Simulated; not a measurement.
Start of a relaxation of Si2BiTe5:

```cif
data_structure
_symmetry_space_group_name_H-M 'P-3m1'
_symmetry_Int_Tables_number 164
_cell_length_a 4.0500
_cell_length_b 4.0500
_cell_length_c 15.7000
_cell_angle_alpha 90.000
_cell_angle_beta 90.000
_cell_angle_gamma 120.000
_cell_volume 223.02
loop_
_atom_site_label
_atom_site_type_symbol
_atom_site_symmetry_multiplicity
_atom_site_Wyckoff_symbol
_atom_site_fract_x
_atom_site_fract_y
_atom_site_fract_z
_atom_site_occupancy
Si1 Si 2 d 0.33333 0.66667 0.39500 1
Bi1 Bi 1 a 0.00000 0.00000 0.00000 1
Te1 Te 1 b 0.00000 0.00000 0.50000 1
Te2 Te 2 d 0.33333 0.66667 0.71000 1
Te3 Te 2 d 0.66667 0.33333 0.88900 1
```

These are results of DFT PBE, scalar-relativistic, plane waves, PAW, not measurements. Cutoff 420 eV, Gaussian smearing, Γ-centred meshes. Cell and atoms relax first on a coarse mesh, the cell is then made exact in the group found at 0.06 to 0.08 Å, and last on a converged mesh; the steps can't lower the symmetry of their start. No spin polarisation.

A guess keeps its type if space group and coordination stay and the shape of the cell changes little (axis ratios within about 15 %, angles within 6°); the volume may change.

Question: Does it keep its structure type, or change into something else?

Answer: It keeps its type. The symmetry stays P-3m1 (No. 164). The volume per atom grows by 8.9 %, from 27.9 to 30.4 Å³. The shortest distance goes from 2.86 Å (Si–Te) to 2.75 Å (Si–Te). The ratio c/a of the conventional cell changes by a factor of 1.11. Counting neighbours within 15 % of an atom's shortest distance, the start has Bi 6, Si 6, Te 3/6 and the end Bi 6, Si 6, Te 3/6.

The zero of energy is the elements' standard structures at the same level; no fitted shifts are applied.

Question: At what energy does it end?

Answer: +0.04 eV/atom. The separate elements lie lower, so it is unstable against them.

The last run used a 12×12×2 mesh (in the run's order of axes) for its 8-atom cell and Gaussian smearing of 0.10 eV. No dispersion correction is applied, so the spacing and binding between layers, chains or molecules are poorly described. Spin–orbit coupling, which can matter for Bi and Te, is left out. An odd number of electrons in the primitive cell allows no gap without spin; a larger cell or a magnetic state could open one. The cell is a metal run without spin; a magnetic state may lie lower. The reference form of Te is held partly by dispersion forces, which this level lacks. A structure relaxed within its symmetry needn't be a true minimum. Another cell of the same search, in P3m1, lies 18 meV/atom lower, so this cell isn't the stable form at this level.

In counts of neighbours, a slash parts the counts of unlike sites.

Run times: 3 of the runs behind this (PBE cell relaxation; inputs of 8 atoms) needed 85 s to 10 min of wall time each, on one thread of Intel Xeon at 2.5 GHz (Skylake/Cascade Lake). Launch command: `dft run input.yaml --threads 1 --pin off --max-ram 2560MiB --backend cpu --events-out ev --progress --plain --runs-dir out`. The hosts were shared, and the program was a development build.
